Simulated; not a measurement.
## The valence band of BP as photoemission sees it

What would valence photoemission of BP look like, and what sets its shape?

Main program and level: unnamed code; DFT, PBEsol, plane-wave PAW, default files, scalar-relativistic, in the first sound run; inputs show where later runs differ.

This is a report of a sequence of runs, with most program output left out.

### 1. The starting structure

Symmetry: F-43m, No. 216, cubic system. The conventional cell has a = 4.538 Å, b = 4.538 Å, c = 4.538 Å, α = 90.00°, β = 90.00°, γ = 90.00°. Nearest to P lie 4 B at 1.97 Å. Nearest to B lie 4 P at 1.97 Å. Farther neighbours are not listed.

Coordinates:

```cif
data_structure
_symmetry_space_group_name_H-M 'P 1'
_symmetry_Int_Tables_number 1
_cell_length_a 3.2089
_cell_length_b 3.2089
_cell_length_c 3.2089
_cell_angle_alpha 60.000
_cell_angle_beta 60.000
_cell_angle_gamma 60.000
_cell_volume 23.36
loop_
_atom_site_label
_atom_site_type_symbol
_atom_site_fract_x
_atom_site_fract_y
_atom_site_fract_z
_atom_site_occupancy
P1 P 0.75000 0.75000 0.75000 1
B2 B 0.00000 0.00000 0.00000 1
```

### 2. The base run

First the ground state, then the DOS by atom and shell, which the cross sections turn into spectra. The DOS is taken on a denser mesh than the density.

input.yaml reads:

```yaml
crystal:
  lattice:
    - [0.0, 2.269, 2.269]
    - [2.269, 0.0, 2.269]
    - [2.269, 2.269, 0.0]
  atoms:
    - { symbol: P, position: [0.75, 0.75, 0.75] }
    - { symbol: B, position: [0.0, 0.0, 0.0] }
kpoints:
  mp_grid: { grid: [10, 10, 10] }
  band_path:
    path:
      - [[0.0, 0.0, 0.0], [-0.5, -0.5, 0.0], [-0.375, -0.375, 0.25]]
      - [[-0.375, 0.0, 0.375], [0.0, 0.0, 0.0], [0.0, 0.0, 0.5], [-0.5, -0.25, 0.25], [-0.5, -0.5, 0.0]]
    npoints: 15
scf:
  occupations: { method: fermi_dirac, width: 0.02 }
  n_extra_bands: 8
hamiltonian:
  xc: pbesol
  pseudopotentials: { kind: paw }
output:
  forces: true
  stress: true
  dos:
    projected: true
    de: 0.05
    e_range: [-36, 12]
    nscf_kmesh: { grid: [18, 18, 18] }
  fatbands: true
  write_density: true
  write_potential: true
  elf: true
  volumetric_format: npy
```

Run with:

```bash
> dft run input.yaml --threads 2 --pin off --max-ram 4096MiB --backend cpu --events-out ev --progress --plain --runs-dir out
```

Wall time 4 s (2 threads of Arm Neoverse V1, shared host); peak memory 0.28 GiB.

Numbers from this step:

```
free energy                                    : -893.5874 eV
Fermi energy                                   : 9.784 eV
symmetry operations                            : 24
pressure                                       : -1.959 GPa
gap on the k-mesh                              : 1.135 eV
zero of energy                                 : valence-band maximum
share of occupied states in no projected shell : 0.0069 of the occupied states in the window
gap on the path                                : 1.135 eV
least direct gap on the path                   : 3.362 eV
valence top on path                            : 0 eV
```

The electronic bands at the labelled points (eV, zero at the valence-band maximum; v1 is the highest filled band, c1 the lowest empty one):

| point | v4 | v3 | v2 | v1 | c1 | c2 | c3 |
| --- | --- | --- | --- | --- | --- | --- | --- |
| Γ | -15.49 | 0.00 | 0.00 | 0.00 | 3.36 | 3.36 | 3.36 |
| 0.53 of the way | -13.80 | -4.06 | -2.92 | -2.92 | 1.62 | 4.45 | 8.06 |
| X | -10.61 | -8.59 | -4.14 | -4.14 | 1.23 | 1.52 | 12.04 |
| 0.53 of the way | -10.55 | -8.46 | -5.20 | -3.96 | 1.55 | 3.06 | 11.20 |
| U | -10.61 | -8.17 | -6.29 | -3.52 | 2.03 | 5.90 | 9.67 |
| jump to K | -10.61 | -8.17 | -6.29 | -3.52 | 2.03 | 5.90 | 9.67 |
| 0.53 of the way | -14.04 | -4.57 | -3.60 | -0.93 | 4.56 | 4.83 | 5.84 |
| Γ | -15.49 | 0.00 | 0.00 | 0.00 | 3.36 | 3.36 | 3.36 |
| 0.47 of the way | -14.52 | -4.47 | -1.04 | -1.04 | 3.96 | 4.66 | 4.66 |
| L | -12.14 | -9.09 | -1.76 | -1.76 | 3.72 | 4.64 | 4.64 |
| 0.47 of the way | -11.56 | -8.56 | -4.32 | -2.98 | 4.05 | 5.04 | 7.88 |
| W | -10.33 | -8.05 | -5.73 | -5.53 | 5.23 | 6.63 | 7.18 |
| 0.53 of the way | -10.49 | -8.39 | -4.89 | -4.83 | 2.62 | 3.05 | 10.37 |
| X | -10.61 | -8.59 | -4.14 | -4.14 | 1.23 | 1.52 | 12.04 |

Of the projections kept (P s, P p, B s, B p, not projected), the largest for each band there; the rest of the weight can lie on other orbitals:

| point | v4 | v3 | v2 | v1 | c1 | c2 | c3 |
| --- | --- | --- | --- | --- | --- | --- | --- |
| Γ | P s 0.52 | B p 0.57 | B p 0.57 | B p 0.57 | P p 0.59 | P p 0.59 | P p 0.59 |
| X | P s 0.55 | P p 0.61 | P p 0.53 | P p 0.53 | B s 0.46 | B p 0.45 | B p 0.42 |
| U | P s 0.57 | P p 0.54 | P p 0.54 | P p 0.52 | B p 0.25 | not projected 0.43 | P p 0.41 |
| K | P s 0.57 | P p 0.54 | P p 0.54 | P p 0.52 | B p 0.25 | not projected 0.43 | P p 0.41 |
| Γ | P s 0.52 | B p 0.57 | B p 0.57 | B p 0.57 | P p 0.59 | P p 0.59 | P p 0.59 |
| L | P s 0.51 | P p 0.55 | B p 0.50 | B p 0.50 | B s 0.43 | P p 0.42 | P p 0.42 |

The DOS has structure finer than the step of the table below, so its rows give means over 1 eV, whole bins alone (the curve runs from -17.0 to 12.5 eV). Peaks (eV: height): total -8.1: 1.56, -4.1: 1.14, 3.9: 2.05, 5.6: 1.43; P 3p -8.1: 0.804, -4.1: 0.571, 3.9: 0.438, 5.4: 0.475; B 2p -10.7: 0.249, -4.1: 0.492, 3.9: 0.662, 5.6: 0.377; P 3s -10.7: 0.357, 3.9: 0.272, 5.6: 0.0965, 7.5: 0.109; B 2s -8.1: 0.477, 3.9: 0.262, 5.6: 0.130, 7.7: 0.128.

DOS against E, zero at the valence-band maximum; means over each step; values in states/eV/cell:

| E (eV) | total | P 3p | B 2p | P 3s | B 2s |
| --- | --- | --- | --- | --- | --- |
| -16 | 5.8e-4 | 6.4e-6 | 1.0e-5 | 3.0e-4 | 2.7e-4 |
| -15 | 0.137 | 0.0111 | 0.0174 | 0.0597 | 0.0484 |
| -14 | 0.274 | 0.0350 | 0.0570 | 0.108 | 0.0730 |
| -13 | 0.397 | 0.0528 | 0.0973 | 0.159 | 0.0861 |
| -12 | 0.603 | 0.0615 | 0.163 | 0.270 | 0.106 |
| -11 | 0.558 | 0.0347 | 0.188 | 0.283 | 0.0500 |
| -10 | 0.0303 | 4.8e-4 | 0.0117 | 0.0173 | 6.7e-4 |
| -9 | 0.115 | 0.0612 | 0.0293 | 0.00309 | 0.0205 |
| -8 | 0.855 | 0.432 | 0.141 | 0.0463 | 0.230 |
| -7 | 0.400 | 0.183 | 0.0914 | 0.0453 | 0.0778 |
| -6 | 0.617 | 0.306 | 0.217 | 0.0366 | 0.0534 |
| -5 | 0.779 | 0.382 | 0.301 | 0.0346 | 0.0555 |
| -4 | 1.05 | 0.522 | 0.450 | 0.0272 | 0.0440 |
| -3 | 0.987 | 0.487 | 0.446 | 0.0173 | 0.0280 |
| -2 | 0.811 | 0.393 | 0.386 | 0.00866 | 0.0142 |
| -1 | 0.333 | 0.153 | 0.166 | 0.00281 | 0.00479 |
| 0 | 0.0517 | 0.0220 | 0.0277 | 2.0e-4 | 3.8e-4 |
| 1 | 0.0374 | 0.00952 | 0.00700 | 0.00382 | 0.0112 |
| 2 | 0.367 | 0.0853 | 0.0984 | 0.0459 | 0.0716 |
| 3 | 0.716 | 0.181 | 0.228 | 0.0765 | 0.0848 |
| 4 | 1.21 | 0.289 | 0.413 | 0.132 | 0.111 |
| 5 | 1.10 | 0.380 | 0.313 | 0.0659 | 0.0913 |
| 6 | 1.00 | 0.308 | 0.272 | 0.0648 | 0.0853 |
| 7 | 0.861 | 0.232 | 0.225 | 0.0717 | 0.0894 |
| 8 | 0.982 | 0.232 | 0.239 | 0.103 | 0.115 |
| 9 | 0.819 | 0.209 | 0.208 | 0.0573 | 0.0747 |
| 10 | 0.916 | 0.186 | 0.202 | 0.0545 | 0.0528 |
| 11 | 0.813 | 0.125 | 0.132 | 0.0345 | 0.0341 |
| 12 | 0.987 | 0.0787 | 0.0883 | 0.0377 | 0.0249 |

Sums over each group's atoms; a table of it gives point samples, which can step over narrow peaks. Table of DOS of the group by E, zero at the valence-band maximum; values in states/eV:

| E (eV) | P1: P 3p | B2: B 2p | P1: P 3s | B2: B 2s |
| --- | --- | --- | --- | --- |
| -16 | 0 | 0 | 0 | 0 |
| -14 | 0.0352 | 0.0570 | 0.108 | 0.0731 |
| -12 | 0.0645 | 0.175 | 0.294 | 0.117 |
| -10 | 0 | 0 | 0 | 0 |
| -8 | 0.607 | 0.175 | 0.0581 | 0.347 |
| -6 | 0.358 | 0.259 | 0.0366 | 0.0531 |
| -4 | 0.554 | 0.479 | 0.0274 | 0.0442 |
| -2 | 0.423 | 0.417 | 0.00858 | 0.0140 |
| 0 | 0.00873 | 0.0116 | 4.5e-5 | 9.4e-5 |
| 2 | 0.0849 | 0.100 | 0.0486 | 0.0734 |
| 4 | 0.353 | 0.531 | 0.186 | 0.163 |
| 6 | 0.278 | 0.251 | 0.0588 | 0.0752 |
| 8 | 0.224 | 0.229 | 0.107 | 0.121 |
| 10 | 0.195 | 0.221 | 0.0605 | 0.0488 |
| 12 | 0.0712 | 0.0812 | 0.0383 | 0.0249 |

This run's widths, added to any smearing of the DOS itself: Gaussian 0.6 eV, Lorentzian 0.1 eV plus 0.03 an eV of depth. Table of intensity by binding energy, zero at the valence-band maximum; values in % of the maximum within 13 eV:

| binding energy (eV) | 21.2 eV | 40.8 eV | 400 eV | 1486.7 eV | 9251.7 eV |
| --- | --- | --- | --- | --- | --- |
| -1 | 1.04 | 1.16 | 1.07 | 0.559 | 0.304 |
| 0 | 6.84 | 6.60 | 4.98 | 2.04 | 0.645 |
| 1 | 36.1 | 34.3 | 27.0 | 10.6 | 2.81 |
| 2 | 81.4 | 77.6 | 65.1 | 25.8 | 6.97 |
| 3 | 95.2 | 93.1 | 82.5 | 34.5 | 11.3 |
| 4 | 97.8 | 98.7 | 91.6 | 40.5 | 15.6 |
| 5 | 71.0 | 76.7 | 75.7 | 37.1 | 17.8 |
| 6 | 54.4 | 62.0 | 65.3 | 34.2 | 18.5 |
| 7 | 34.4 | 48.9 | 55.8 | 33.5 | 21.6 |
| 8 | 58.3 | 88.8 | 99.4 | 51.6 | 26.3 |
| 9 | 14.0 | 20.8 | 23.3 | 13.2 | 7.89 |
| 10 | 7.06 | 15.1 | 19.3 | 20.2 | 20.1 |
| 11 | 22.2 | 63.5 | 82.6 | 92.0 | 93.9 |
| 12 | - | 73.6 | 92.4 | 97.4 | 96.7 |
| 13 | - | 53.1 | 64.6 | 65.1 | 63.2 |
| 14 | - | 37.6 | 45.1 | 44.6 | 42.7 |
| 15 | - | 20.8 | 25.1 | 24.9 | 23.9 |
| 16 | - | 4.35 | 5.28 | 5.21 | 4.98 |

Maxima picked by a test of local sharpness, so broad peaks and shoulders can be missing; peaks within 0.45 eV of a curve's cut are left out. Valence peaks, by row:

| photon energy (eV) | binding energy (eV) | height (% of the maximum within 13 eV) | main shell | its share (%) |
| --- | --- | --- | --- | --- |
| 21.2 | 7.989 | 58.66 | B 2p | 36.69 |
| 21.2 | 3.739 | 100 | B 2p | 73.67 |
| 40.8 | 11.84 | 74.29 | P 3s | 36.03 |
| 40.8 | 7.989 | 89.31 | B 2s | 55.85 |
| 40.8 | 3.789 | 100 | B 2p | 68.21 |
| 400 | 11.79 | 93.85 | P 3s | 77.15 |
| 400 | 7.989 | 100 | P 3p | 57.39 |
| 400 | 3.889 | 92.11 | P 3p | 82.6 |
| 1487 | 11.69 | 100 | P 3s | 91.05 |
| 1487 | 7.939 | 52.31 | P 3p | 39.22 |
| 1487 | 3.989 | 40.57 | P 3p | 66.68 |
| 9252 | 11.64 | 100 | P 3s | 97.34 |
| 9252 | 7.789 | 27.53 | P 3s | 72.39 |

Shapes are the site's partial DOS without matrix elements, which overweights lines from ligand s bands. Table of intensity by emission energy less the core level's binding energy, zero at the valence-band maximum; read off at these points; values in % of the unpolarised maximum:

| emission energy less the core level's binding energy (eV) | P K-beta | P L2,3 | B K |
| --- | --- | --- | --- |
| -16.50 | 1.12 | 2.25 | 0.729 |
| -16.00 | 1.49 | 4.05 | 1.08 |
| -15.50 | 2.25 | 10.7 | 2.12 |
| -15.00 | 3.65 | 22.9 | 4.76 |
| -14.50 | 5.50 | 32.7 | 8.46 |
| -14.00 | 7.39 | 40.9 | 12.4 |
| -13.50 | 9.12 | 49.7 | 16.4 |
| -13.00 | 10.6 | 60.9 | 20.8 |
| -12.50 | 11.7 | 78.0 | 26.7 |
| -12.00 | 12.0 | 96.8 | 32.9 |
| -11.66 | 11.6 | 100.0 | 34.7 |
| -11.50 | 11.2 | 99.5 | 35.1 |
| -11.06 | 9.66 | 97.0 | 35.5 |
| -11.00 | 9.41 | 96.2 | 35.4 |
| -10.50 | 7.61 | 63.1 | 24.2 |
| -10.00 | 7.71 | 16.3 | 7.36 |
| -9.50 | 11.6 | 6.33 | 4.42 |
| -9.00 | 23.6 | 5.26 | 8.83 |
| -8.50 | 48.0 | 9.44 | 20.2 |
| -8.00 | 67.4 | 18.9 | 30.1 |
| -7.50 | 57.9 | 20.5 | 26.2 |
| -7.00 | 47.0 | 18.0 | 22.4 |
| -6.50 | 48.2 | 15.6 | 26.3 |
| -6.00 | 62.3 | 14.9 | 48.5 |
| -5.50 | 72.3 | 14.7 | 59.1 |
| -5.00 | 78.4 | 13.8 | 65.4 |
| -4.50 | 88.2 | 12.7 | 79.3 |
| -4.00 | 98.3 | 11.0 | 97.4 |
| -3.76 | 100.0 | 10.1 | 99.9 |
| -3.50 | 99.2 | 9.12 | 99.3 |
| -3.00 | 94.6 | 7.24 | 96.5 |
| -2.50 | 87.7 | 5.39 | 93.5 |
| -2.00 | 76.1 | 3.80 | 86.2 |
| -1.50 | 55.6 | 2.43 | 59.8 |
| -1.00 | 36.4 | 1.44 | 37.9 |
| -0.50 | 21.8 | 0.711 | 22.2 |
| 0.00 | 10.7 | 0.315 | 6.29 |
| 0.50 | 5.46 | 0.227 | 1.30 |
| 1.00 | 3.61 | 0.200 | 0.839 |

Table of broadened DOS, unweighted empty DOS by E, zero at the valence-band maximum; read off at these points:

| E (eV) | broadened DOS, unweighted empty DOS (states/eV/cell) |
| --- | --- |
| 0.250 | 1.0e-5 |
| 0.500 | 3.2e-4 |
| 0.750 | 0.00411 |
| 1.000 | 0.0265 |
| 1.250 | 0.0879 |
| 1.500 | 0.182 |
| 1.750 | 0.281 |
| 2.000 | 0.369 |
| 2.250 | 0.450 |
| 2.500 | 0.532 |
| 2.750 | 0.617 |
| 3.000 | 0.712 |
| 3.250 | 0.838 |
| 3.500 | 1.04 |
| 3.750 | 1.29 |
| 3.936 | 1.36 |
| 4.000 | 1.33 |
| 4.250 | 1.09 |
| 4.500 | 0.904 |
| 4.750 | 0.969 |
| 5.000 | 1.11 |
| 5.250 | 1.22 |
| 5.436 | 1.26 |
| 5.500 | 1.26 |
| 5.750 | 1.15 |
| 6.000 | 0.977 |
| 6.250 | 0.863 |
| 6.500 | 0.843 |
| 6.750 | 0.844 |
| 7.000 | 0.840 |
| 7.250 | 0.879 |
| 7.500 | 0.946 |
| 7.750 | 0.977 |
| 7.836 | 0.978 |
| 8.000 | 0.973 |
| 8.250 | 0.948 |
| 8.500 | 0.883 |
| 8.750 | 0.816 |
| 9.000 | 0.814 |
| 9.250 | 0.847 |
| 9.500 | 0.869 |
| 9.750 | 0.888 |
| 10.000 | 0.923 |
| 10.136 | 0.934 |
| 10.250 | 0.929 |
| 10.500 | 0.879 |
| 10.750 | 0.824 |
| 11.000 | 0.807 |
| 11.250 | 0.831 |
| 11.500 | 0.889 |
| 11.750 | 0.953 |

Valence density in the ac plane of a cell with a along [110], b along [-110] and c along [001] of the cube at fractional y = 0.000, with atoms of P and B within 0.2 Å of it. It is the smooth field of the valence electrons, not physical close to the nuclei.

Ten even steps from '_' (0.05 e/Å³) to '@' (0.85 e/Å³), each cell a mean:
```
****==::....--++******==::....--++**
**==::______..--++**==::______..--++
--::..________..----::..________..--
..______________....______________..
____________________________________
______..::::..__________..::::..____
____::==**++--..______::==**++--..__
__..==**++**++::..__..==**++**++::..
::--**++__::**++::::--**++__::**++::
++**@@%%--++@@%%++++**@@%%--++@@%%++
##@@@@@@##%%@@@@%%##@@@@@@##%%@@@@%%
==%%##++==++**%%**==%%##++==++**%%**
```
Columns run along a (6.4 Å), rows up along c (4.5 Å), edges of the conventional cell, whose origin can differ from the input's. Atoms in or near the plane, at fractional coordinates: P at (0.75, 0.25), P at (0.25, 0.25), B at (0.50, 0.00), B at (0.00, 0.00).

Electrostatic potential energy in the ac plane of a cell with a along [110], b along [-110] and c along [001] of the cube at fractional y = 0.000, with atoms of P and B within 0.2 Å of it. With pseudopotentials it is smooth inside the atoms' cores, unlike the true potential.

Ten even steps from '0' (-59 eV) to '9' (12 eV), each cell a mean:
```
158999972158999972
689999997689999997
999999999999999999
999999999999999999
999999999999999999
999999999999999999
999877899999877899
997422689997422689
996100489996100489
887200488887200488
468645785468645785
048888861048888861
```
Columns run along a (6.4 Å; values clipped at the 3rd and 97th percentile), rows up along c (4.5 Å), edges of the conventional cell, whose origin can differ from the input's. Atoms in or near the plane, at fractional coordinates: P at (0.75, 0.25), P at (0.25, 0.25), B at (0.50, 0.00), B at (0.00, 0.00).

ELF in the ac plane of a cell with a along [110], b along [-110] and c along [001] of the cube at fractional y = 0.000, with atoms of P and B within 0.2 Å of it. It is the smooth field of the valence electrons, not physical close to the nuclei.

Ten even steps from '0' (0.02) to '9' (0.93), each cell a mean:
```
135423541135423541
543100245543100245
541000135541000135
210000012210000012
000010000000010000
001343200001343200
013676520013676520
135433542135433542
467200575467200575
689603897689603897
489967996489967996
048867871048867871
```
Columns run along a (6.4 Å), rows up along c (4.5 Å), edges of the conventional cell, whose origin can differ from the input's. Atoms in or near the plane, at fractional coordinates: P at (0.75, 0.25), P at (0.25, 0.25), B at (0.50, 0.00), B at (0.00, 0.00).

Recipe: projected DOS times atomic cross section and asymmetry factor (linear light, 0° from the polarisation), occupied states only, Fermi edge at 77 K, a Lorentzian width of 0.1 eV growing by 0.03 eV per eV of binding energy, and a resolution of 0.6 eV. Curves are cut 10 eV under the photon energy, above any shell that the free atom's threshold puts out of reach, or at the lower edge of the window: 11.2 eV at 21.2 eV, 17 eV at 40.8 eV, 17 eV at 400 eV, 17 eV at 1486.7 eV and 17 eV at 9251.7 eV. Matrix elements of the solid and inelastic losses aren't modelled, nor non-dipole terms, which matter above 3 keV.

How the area divides among the shells (%):

| shell | 21.2 eV | 40.8 eV | 400 eV | 1486.7 eV | 9251.7 eV |
| --- | --- | --- | --- | --- | --- |
| P 3s | 0.7 | 13.8 | 35.1 | 63.9 | 90.5 |
| P 3p | 21.9 | 13.1 | 50.1 | 26.2 | 4.4 |
| B 2s | 9.5 | 24.8 | 13.3 | 9.7 | 5.1 |
| B 2p | 67.9 | 48.3 | 1.5 | 0.2 | 0.0 |

At this level the gap is 1.13 eV on the path.

### 3. With r²SCAN

This step: DFT, r2SCAN, plane-wave PAW, default files, scalar-relativistic.

The run is repeated with r²SCAN on the same cell, to see how much the levels hang on the functional.

Edit input.yaml of step 2 so:

```diff
@@ -19,3 +19,3 @@
 hamiltonian:
-  xc: pbesol
+  xc: r2scan
   pseudopotentials: { kind: paw }
@@ -30,5 +30 @@
   fatbands: true
-  write_density: true
-  write_potential: true
-  elf: true
-  volumetric_format: npy
```

The job ended after 6.8 s (2 threads; peak memory 0.34 GiB; 13 s of CPU time).

This step gave:

```
free energy                                    : -916.6871 eV
Fermi energy                                   : 9.935 eV
pressure                                       : -0.1639 GPa
gap on the k-mesh                              : 1.416 eV
share of occupied states in no projected shell : 0.0073 of the occupied states in the window
gap on the path                                : 1.416 eV
least direct gap on the path                   : 3.600 eV
```

Electronic bands along the path, in eV, zero at the valence-band maximum; v1 is the highest filled band, c1 the lowest empty one:

| point | v4 | v3 | v2 | v1 | c1 | c2 | c3 |
| --- | --- | --- | --- | --- | --- | --- | --- |
| Γ | -16.28 | 0.00 | 0.00 | 0.00 | 3.60 | 3.60 | 3.60 |
| 0.53 of the way | -14.51 | -4.32 | -3.08 | -3.08 | 1.90 | 4.92 | 8.62 |
| X | -11.11 | -9.14 | -4.36 | -4.36 | 1.50 | 1.90 | 12.96 |
| 0.53 of the way | -11.05 | -9.01 | -5.42 | -4.17 | 1.87 | 3.45 | 12.02 |
| U | -11.14 | -8.71 | -6.51 | -3.71 | 2.38 | 6.42 | 10.36 |
| jump to K | -11.14 | -8.71 | -6.51 | -3.71 | 2.38 | 6.42 | 10.36 |
| 0.53 of the way | -14.76 | -4.82 | -3.76 | -1.00 | 4.97 | 5.16 | 6.27 |
| Γ | -16.28 | 0.00 | 0.00 | 0.00 | 3.60 | 3.60 | 3.60 |
| 0.47 of the way | -15.26 | -4.69 | -1.10 | -1.10 | 4.33 | 4.98 | 4.98 |
| L | -12.78 | -9.52 | -1.87 | -1.87 | 4.10 | 4.99 | 4.99 |
| 0.47 of the way | -12.17 | -8.99 | -4.54 | -3.12 | 4.49 | 5.43 | 8.44 |
| W | -10.83 | -8.63 | -5.94 | -5.74 | 5.74 | 7.16 | 7.78 |
| 0.53 of the way | -10.99 | -8.95 | -5.11 | -5.04 | 2.95 | 3.46 | 11.12 |
| X | -11.11 | -9.14 | -4.36 | -4.36 | 1.50 | 1.90 | 12.96 |

Of the projections kept (P s, P p, B s, B p, not projected), the largest for each band there; the rest of the weight can lie on other orbitals:

| point | v4 | v3 | v2 | v1 | c1 | c2 | c3 |
| --- | --- | --- | --- | --- | --- | --- | --- |
| Γ | P s 0.51 | B p 0.55 | B p 0.55 | B p 0.55 | P p 0.58 | P p 0.58 | P p 0.58 |
| X | P s 0.55 | P p 0.59 | P p 0.53 | P p 0.53 | B s 0.45 | B p 0.45 | B p 0.41 |
| U | P s 0.56 | P p 0.53 | P p 0.54 | P p 0.52 | B p 0.25 | not projected 0.43 | B p 0.41 |
| K | P s 0.56 | P p 0.53 | P p 0.54 | P p 0.52 | B p 0.25 | not projected 0.43 | B p 0.41 |
| Γ | P s 0.51 | B p 0.55 | B p 0.55 | B p 0.55 | P p 0.58 | P p 0.58 | P p 0.58 |
| L | P s 0.50 | P p 0.54 | P p 0.50 | P p 0.50 | B s 0.42 | P p 0.41 | P p 0.41 |

Maxima picked by a test of local sharpness, so broad peaks and shoulders can be missing; peaks within 0.45 eV of a curve's cut are left out. Valence peaks, by row:

| photon energy (eV) | binding energy (eV) | height (% of the maximum within 13 eV) | main shell | its share (%) |
| --- | --- | --- | --- | --- |
| 21.2 | 8.399 | 47.22 | B 2p | 42.55 |
| 21.2 | 3.849 | 100 | B 2p | 75.25 |
| 40.8 | 12.4 | 54.27 | B 2p | 33.57 |
| 40.8 | 8.449 | 69.99 | B 2s | 44.21 |
| 40.8 | 3.899 | 100 | B 2p | 61.17 |
| 100 | 12.45 | 55.5 | P 3s | 51.94 |
| 100 | 8.449 | 83.77 | P 3p | 53.49 |
| 100 | 3.999 | 100 | P 3p | 72.61 |
| 1487 | 12.3 | 100 | P 3s | 88.66 |
| 1487 | 8.399 | 62.21 | P 3p | 44.78 |
| 1487 | 4.099 | 60.7 | P 3p | 74.07 |
| 8048 | 12.25 | 100 | P 3s | 96.22 |
| 8048 | 8.299 | 35.1 | P 3s | 66.58 |

Spectra as before, but with a recipe of its own (widths, and in some runs the light), which changes peak heights and what is resolved: Gaussian 0.6 eV, Lorentzian 0.05 eV plus 0.08 times the binding energy, linear light, analyser at 54.7°, Fermi edge at 20 K; some photon energies differ too.

The two runs compared:

| quantity | this run | base run | difference |
| --- | --- | --- | --- |
| gap on the path (eV) | 1.4163 | 1.1348 | 0.281 |
| least direct gap on the path (eV) | 3.6002 | 3.3623 | 0.238 |
| gap on the k-mesh (eV) | 1.4163 | 1.1348 | 0.282 |

The two runs differ clearly in the gap on the k-mesh: 1.42 eV against 1.13 eV.

At this level the gap is 1.42 eV on the path.

[end of part 1 of 3]

[Logs are printed without paths, hosts, clocks, repeated set-up lines and the standing remarks that a program may print on its own settings, such as how far it seeks lower states.]

[Hosts, paths, dates, database ids (printed as entryN), source tags and the programs' standing remarks are cut or masked in the printed files.]

[Maps of the electrostatic potential energy from the program leave out the sawtooth potential of an applied field or a dipole correction, so their vacuum need not be flat; work functions include it.]

[Peak lists hold at most the 14 tallest peaks of each spectrum; further lines can be left out.]
